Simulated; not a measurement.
MgZnO₂ as one 4-atom ordering (P-4m2) on the zincblende lattice, relaxed with r2SCAN: 4 runs, each a construction of maximally localised Wannier functions. The symmetry is P-4m2 (No. 115, tetragonal); a = 3.240 Å, c = 4.496 Å in the conventional setting, 11.80 Å³ an atom. Mg has 4 O at 1.96 Å; O has 2 Mg at 1.96 Å and 2 Zn at 1.98 Å; Zn has 4 O at 1.98 Å. (Calculated; spin-unpolarised; the phase may be known or hypothetical.)

```xyz
4
Lattice="3.2402 0.0000 0.0000 0.0000 3.2402 0.0000 0.0000 0.0000 4.4965" Properties=species:S:1:pos:R:3 pbc="T T T"
Mg    0.0000    0.0000    0.0000
O     0.0000    1.6201    1.1105
Zn    1.6201    1.6201    2.2482
O     1.6201    0.0000    3.3860
```

Windows count from the top of the filled bands; a dash means that no such window was set (without an outer window there is no disentanglement). Rows marked drawn have settings drawn at random (some not listed).

```csv
functional,SCF mesh,trial orbitals,functions,mesh,window (eV),frozen (eV),settings,Ω total (Å²),Ω invariant (Å²),largest spread (Å²),least projectability,"interpolation miss of the model's filled bands (eV, to the nearest computed level)"
PBE,6×6×4,"Zn d, O p",11,6×6×4,–,–,chosen,7.55,7.39,1.05,0.85,0.037
HSE06,6×6×4,"O s, O p",8,6×6×4,–,–,chosen,9.50,8.78,1.36,0.65,–
PBE,6×6×4,"O p, Zn d",11,6×6×4,–,–,drawn,7.55,7.39,1.05,0.85,0.037
```

Question: Estimate from these rows what the further settings give.

| functional | SCF mesh | trial orbitals | functions | mesh | window (eV) | frozen (eV) | settings |
| --- | --- | --- | --- | --- | --- | --- | --- |
| HSE06 | 6×6×4 | Zn d, O p | 11 | 6×6×4 | – | – | chosen |

Answer:
```json
{"functional": "HSE06", "SCF mesh": "6×6×4", "trial orbitals": "Zn d, O p", "functions": "11", "mesh": "6×6×4", "window (eV)": "–", "frozen (eV)": "–", "settings": "chosen", "Ω total (Å²)": "7.18", "Ω invariant (Å²)": "7.06", "largest spread (Å²)": "1.00", "least projectability": "0.88", "interpolation miss of the model's filled bands (eV, to the nearest computed level)": "–"}
```

A dash in the last column means that the miss wasn't evaluated.

Time and hardware: 4 timed runs behind this (inputs of 4 atoms) took 2.8 s to 1.9 min of wall time each, on 4 threads of Arm Neoverse V2. Launch command: `dft run input.yaml --threads 4 --pin off --max-ram 3686MiB --backend cpu --events-out ev --progress --plain --runs-dir out`. The hosts were shared, so the times are rough. The program was a development build.
